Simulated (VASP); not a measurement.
# Fe (Fd-3m) in VASP: a series of runs, part 2 of 2

VASP 6.6.1. Earlier steps stand in the parts before.

## Step 4: Single point, PBE, collinear spin, typed start (z stretched by +1 % at fixed volume)

The input, INCAR:

```
PREC = Accurate
ENCUT = 520
EDIFF = 1E-6
ISMEAR = -1
SIGMA = 0.03
LREAL = F
LASPH = T
NELM = 150
ALGO = Fast
ISIF = 2
LWAVE = F
LCHARG = F
ISPIN = 2
MAGMOM = 3 3
LORBIT = 11
LMAXMIX = 4
GGA = PE
NBANDS = 19
```

The input, KPOINTS:

```
Automatic mesh
0
Gamma
  13 13 13
```

The input, POSCAR:

```
Fe
1.0
    0.0000000000      2.4240599592      2.4605116100
    2.4240599592      0.0000000000      2.4605116100
    2.4240599592      2.4240599592      0.0000000000
Fe
2
Direct
    0.0000000000      0.0000000000      0.0000000000
    0.2500000000      0.2500000000      0.2500000000
```

Potentials or basis: VASP PAW PBE potentials, release 64 (Fe).

The run is started by

```sh
cat potpaw_PBE.64/Fe/POTCAR > POTCAR
mpirun -np 1 vasp_std > vasp.out
```

OUTCAR:

```text
PREC = Accurate
   ENCUT = 520
   EDIFF = 1E-6
   ISMEAR = -1
   LREAL = F
   LASPH = T
   NELM = 150
   ISIF = 2
   ISPIN = 2
   LORBIT = 11
   GGA = PE

 ion  position               nearest neighbor table
   1  0.000  0.000  0.000-   2 2.11   2 2.11   2 2.11   2 2.11
   2  0.250  0.250  0.250-   1 2.11   1 2.11   1 2.11   1 2.11

  LATTYP: Found a body centered tetragonal cell.
 ALAT       =     3.4281384703
 C/A-ratio  =     1.4354797108

  Lattice vectors:

 A1 = (  -2.4240599592,   0.0000000000,   2.4605116100)
 A2 = (   2.4240599592,   0.0000000000,   2.4605116100)
 A3 = (   0.0000000000,   2.4240599592,  -2.4605116100)

Analysis of symmetry for initial positions (statically):
=====================================================================
 Subroutine PRICEL returns:
 Original cell was already a primitive cell.

 Routine SETGRP: Setting up the symmetry group for a
 body centered tetragonal supercell.

 Subroutine GETGRP returns: Found 16 space group operations
 (whereof  8 operations were pure point group operations)
 out of a pool of 16 trial point group operations.

The static configuration has the point symmetry D_2d.
 The point group associated with its full space group is D_4h.

Analysis of symmetry for dynamics (positions and initial velocities):
=====================================================================
 Subroutine PRICEL returns:
 Original cell was already a primitive cell.

 Routine SETGRP: Setting up the symmetry group for a
 body centered tetragonal supercell.

 Subroutine GETGRP returns: Found 16 space group operations
 (whereof  8 operations were pure point group operations)
 out of a pool of 16 trial point group operations.

The dynamic configuration has the point symmetry D_2d.
 The point group associated with its full space group is D_4h.

Analysis of structural, dynamic, and magnetic symmetry:
=====================================================================
 Subroutine PRICEL returns:
 Original cell was already a primitive cell.

 Routine SETGRP: Setting up the symmetry group for a
 body centered tetragonal supercell.

 Subroutine GETGRP returns: Found 16 space group operations
 (whereof  8 operations were pure point group operations)
 out of a pool of 16 trial point group operations.

The overall configuration has the point symmetry D_2d.
 The point group associated with its full space group is D_4h.

 Subroutine INISYM returns: Found 16 space group operations
 (whereof  8 operations are pure point group operations),
 and found     1 'primitive' translations

----------------------------------------------------------------------------------------

                                     Primitive cell

  volume of cell :      28.9163

  direct lattice vectors                    reciprocal lattice vectors
     0.000000000  2.424059959  2.460511610    -0.206265525  0.206265525  0.203209771
     2.424059959  0.000000000  2.460511610     0.206265525 -0.206265525  0.203209771
     2.424059959  2.424059959  0.000000000     0.206265525  0.206265525 -0.203209771

  length of vectors
     3.454009854  3.454009854  3.428138470     0.355506884  0.355506884  0.355506884

  position of ions in fractional coordinates (direct lattice)
     0.000000000  0.000000000  0.000000000
     0.250000000  0.250000000  0.250000000
[... 72 lines left out ...]
   LNONCOLLINEAR =      F non collinear calculations
   LSORBIT =      F    spin-orbit coupling
   LASPH  =      T    aspherical Exc in radial PAW
   ENCUT  =  520.0 eV  38.22 Ry    6.18 a.u.   6.42  6.42  6.37*2*pi/ulx,y,z
   NELM   =    150;   NELMIN=  2; NELMDL= -5     # of ELM steps
   EDIFF  = 0.1E-05   stopping-criterion for ELM
   LREAL  =      F    real-space projection
   EDIFFG = 0.1E-04   stopping-criterion for IOM
   NSW    =      0    number of steps for IOM
   IBRION =     -1    ionic relax: 0-MD 1-quasi-New 2-CG
   NFREE  =      0    steps in history (QN), initial steepest desc. (CG)
   ISIF   =      2    stress and relaxation
   ISYM   =      2    0-nonsym 1-usesym 2-fastsym
   POTIM  = 0.5000    time-step for ionic-motion
   TEBEG  =    0.0;   TEEND  =   0.0 temperature during run
   PSTRESS=    0.0 pullay stress
   NELECT =      16.0000    total number of electrons
   NUPDOWN=      -1.0000    fix difference up-down
   EMIN   =  10.00;   EMAX   =-10.00  energy-range for DOS
   EFERMI =   0.00;   METHOD = LEGACY
   ISMEAR =    -1;   SIGMA  =   0.03  broadening in eV -4-tet -1-fermi 0-gaus
   EFERMI_NEDOS =   21; number of points for ismear=-14 and -15
   IALGO  =     68    algorithm
   IMIX   =      4    mixing-type and parameters
     AMIX     =   0.40;   BMIX     =  1.00
     AMIX_MAG =   1.60;   BMIX_MAG =  1.00
  volume/ion in A,a.u.               =      14.46        97.57
  Fermi-wavevector in a.u.,A,eV,Ry     =   1.344005  2.539801 24.576865  1.806349
  Thomas-Fermi vector in A             =   2.472033
   LORBIT       =     11    0 simple, 1 ext, 2 COOP (PROOUT), +10 PAW based schemes
   GGA     = PE    functional components
   LHFCALC =     F    Hartree Fock is set to
   AEXX    =    0.0000 exact exchange contribution
   IVDW    =     0    specifies the selected vdW correction
   LEPSILON=     F    determine dielectric tensor
   LRPA    =     F    only Hartree local field effects (RPA)
 spin polarized calculation
 RMM-DIIS sequential band-by-band and
  energy-cutoff  :      520.00
  volume of cell :       28.92
 maximum number of plane-waves:       795
 NGX is ok and might be reduce to    28
   NGX = 13   NGY = 13   NGZ = 13

 number of electron      16.0000007 magnetization      -0.0012470

 number of electron      16.0000007 magnetization       0.0001705

 Free energy of the ion-electron system (eV)
  ---------------------------------------------------
  ext. energy  EPLUGINS =         0.00000000
  ---------------------------------------------------
  free energy    TOTEN  =       -13.99619771 eV

  energy without entropy =      -13.98910512  energy(sigma->0) =      -13.99265142

 E-fermi :   3.5920     XC(G=0): -11.5183

 val. band max:        3.5912277334   @ k =   0.3077   0.0769   0.1538
 cond. band min:       3.6011342772   @ k =  -0.1538   0.0000   0.1538
 fundamental gap:      0.0099065438
 Fermi energy:         3.5919677495

 spin component 1

 k-point     1 :       0.0000    0.0000    0.0000
  band No.  band energies     occupation
      1      -3.0509      1.00000
      2       0.8152      1.00000
      3       0.9119      1.00000
      4       1.1543      1.00000
      5       1.1543      1.00000
      6       1.1829      1.00000
[... 517 lines left out ...]
     18      22.0446      0.00000
     19      23.6261      0.00000

 [... further k-points ...]

 spin component 2

 k-point     1 :       0.0000    0.0000    0.0000
  band No.  band energies     occupation
      1      -3.0509      1.00000
      2       0.8154      1.00000
      3       0.9122      1.00000
      4       1.1544      1.00000
      5       1.1544      1.00000
      6       1.1830      1.00000
[... 517 lines left out ...]
     18      22.0446      0.00000
     19      23.6262      0.00000

 [... further k-points ...]

------------------------ aborting loop because EDIFF is reached ----------------------------------------

  FORCE on cell =-STRESS in cart. coord.  units (eV):
  Direction    XX          YY          ZZ          XY          YZ          ZX
  --------------------------------------------------------------------------------------
  -------------------------------------------------------------------------------------
  Total       -0.2539636     -0.2539636     -0.2642011      0.0000000     -0.0000000      0.0000000
  in kB      -14.0714875    -14.0714875    -14.6387188      0.0000000     -0.0000000      0.0000000
  external PRESSURE =     -14.2605646 kB  Pullay stress =       0.0000000 kB

 VOLUME and BASIS-vectors are now :
 -----------------------------------------------------------------------------
  energy-cutoff  :      520.00
  volume of cell :       28.92
      direct lattice vectors                 reciprocal lattice vectors
     0.000000000  2.424059959  2.460511610    -0.206265525  0.206265525  0.203209771
     2.424059959  0.000000000  2.460511610     0.206265525 -0.206265525  0.203209771
     2.424059959  2.424059959  0.000000000     0.206265525  0.206265525 -0.203209771

 POSITION                                       TOTAL-FORCE (eV/Angst)
 -----------------------------------------------------------------------------------
      0.00000      0.00000      0.00000         0.000000      0.000000      0.000000
      1.21203      1.21203      1.23026         0.000000      0.000000      0.000000
 -----------------------------------------------------------------------------------
    total drift:                                0.000000      0.000000      0.000000

  FREE ENERGIE OF THE ION-ELECTRON SYSTEM (eV)
  ---------------------------------------------------
  free  energy   TOTEN  =       -13.9961977141 eV

  energy  without entropy=      -13.9891051220  energy(sigma->0) =      -13.99265142

 total charge

# of ion       s       p       d       tot
------------------------------------------
    1        0.584   0.437   6.461   7.482
    2        0.584   0.437   6.461   7.482
--------------------------------------------------
tot          1.168   0.873  12.922  14.963

 magnetization (x)

# of ion       s       p       d       tot
------------------------------------------
    1       -0.000   0.000   0.000   0.000
    2       -0.000   0.000   0.000   0.000
--------------------------------------------------
tot         -0.000   0.000   0.000   0.000
```

OSZICAR:

```text
N       E                     dE             d eps       ncg     rms          rms(c)
DAV:   1     0.889350363022E+02    0.88935E+02   -0.74969E+03 15344   0.106E+03
DAV:   2    -0.994184125835E+01   -0.98877E+02   -0.87079E+02 14962   0.199E+02
DAV:   3    -0.137242523178E+02   -0.37824E+01   -0.36245E+01 16584   0.522E+01
DAV:   4    -0.137600653035E+02   -0.35813E-01   -0.35794E-01 16930   0.486E+00
DAV:   5    -0.137605210396E+02   -0.45574E-03   -0.45573E-03 16738   0.506E-01    0.175E+01
RMM:   6    -0.141119176799E+02   -0.35140E+00   -0.45993E+00 17001   0.253E+01    0.352E+00
RMM:   7    -0.139919474661E+02    0.11997E+00   -0.49316E-01 17063   0.926E+00    0.277E+00
RMM:   8    -0.139900306413E+02    0.19168E-02   -0.27929E-02 17322   0.134E+00    0.107E+00
RMM:   9    -0.139953062237E+02   -0.52756E-02   -0.10228E-02 17168   0.781E-01    0.519E-01
RMM:  10    -0.139961710263E+02   -0.86480E-03   -0.28784E-03 17248   0.401E-01    0.833E-02
RMM:  11    -0.139961933953E+02   -0.22369E-04   -0.31008E-04 18089   0.176E-01    0.417E-02
RMM:  12    -0.139961979363E+02   -0.45410E-05   -0.77857E-05 17876   0.647E-02    0.166E-02
RMM:  13    -0.139961974272E+02    0.50908E-06   -0.17933E-05 18245   0.330E-02    0.731E-03
RMM:  14    -0.139961977141E+02   -0.28692E-06   -0.40691E-06 16220   0.164E-02
   1 F= -.13996198E+02 E0= -.13992651E+02  d E =-.709259E-02  mag=     0.0002
```

It took 1.7 min on 1 thread of Intel Xeon 6975P-C (Granite Rapids), shared host; peak memory 0.28 GiB.

What came out:

```yaml
Free_energy: -13.9962 eV
Pressure: -1.4 GPa
Band_gap_on_the_k_mesh: none (metal or under the smearing width)
Net_moment: 0.00 μB per cell
Valence_electrons_inside_the_program's_atomic_spheres: Fe 7.48
```

Levels at points of the mesh, in eV from the Fermi level:
Spin up:
| k point | band 6 | band 7 | band 8 | band 9 | band 10 | band 11 |
| --- | --- | --- | --- | --- | --- | --- |
| (0.00, 0.00, 0.00) | -2.41 | -0.43 | -0.36 | -0.36 | 1.23 | 1.25 |
Spin down:
```
           k point  band 6  band 7  band 8  band 9  band 10  band 11
(0.00, 0.00, 0.00)   -2.41   -0.43   -0.36   -0.36     1.23     1.25
```

Caveat: the starting moments collapsed, and a magnetic state may lie lower.

## Step 5: Single point, PBE, collinear spin, typed start (cell and atoms relaxed from a first guess)

The input, INCAR:

```
SYSTEM = Fe
  ALGO = Normal
  EDIFF = 1E-6
  ENCUT = 520
  GGA = PE
  ISIF = 2
  ISMEAR = -1
  ISPIN = 2
  LASPH = .True.
  LCHARG = .True.
  LELF = .True.
  LMAXMIX = 4
  LORBIT = 11
  LREAL = .False.
  LVHAR = .True.
  LWAVE = .False.
  MAGMOM = 3 3
  NBANDS = 19
  NELM = 150
  PREC = Accurate
  SIGMA = 0.03
```

The input, KPOINTS:

```
k-points
0
Gamma
  13 13 13
  0 0 0
```

The input, POSCAR:

```
Fe
1.0
    0.0000000000      2.4361501089      2.4361501089
    2.4361501089      0.0000000000      2.4361501089
    2.4361501089      2.4361501089      0.0000000000
Fe
2
Direct
    0.0000000000      0.0000000000      0.0000000000
    0.2500000000      0.2500000000      0.2500000000
```

The run is started by

```sh
cat potpaw_PBE.64/Fe/POTCAR > POTCAR
mpirun -np 1 vasp_std > vasp.out
```

It took 43 s on 1 thread of Intel Xeon 6975P-C (Granite Rapids), shared host; peak memory 0.21 GiB.

The run converged. Its results:

```yaml
Free_energy: -13.9962 eV
Pressure: -1.4 GPa
Band_gap_on_the_k_mesh: none (metal or under the smearing width)
Net_moment: 0.00 μB per cell
Valence_electrons_inside_the_program's_atomic_spheres: Fe 7.48
```

Levels at points of the mesh, in eV from the Fermi level:
Spin up:
```tsv
k point	band 6	band 7	band 8	band 9	band 10	band 11
(0.00, 0.00, 0.00)	-2.43	-0.38	-0.38	-0.38	1.24	1.24
```
Spin down:
```tsv
k point	band 4	band 5	band 6	band 7	band 8	band 9	band 10	band 11	band 12	band 13
(0.00, 0.00, 0.00)	-2.43	-2.43	-2.43	-0.38	-0.38	-0.38	1.24	1.24	14.30	14.30
```

Caveat: the starting moments collapsed, and a magnetic state may lie lower.
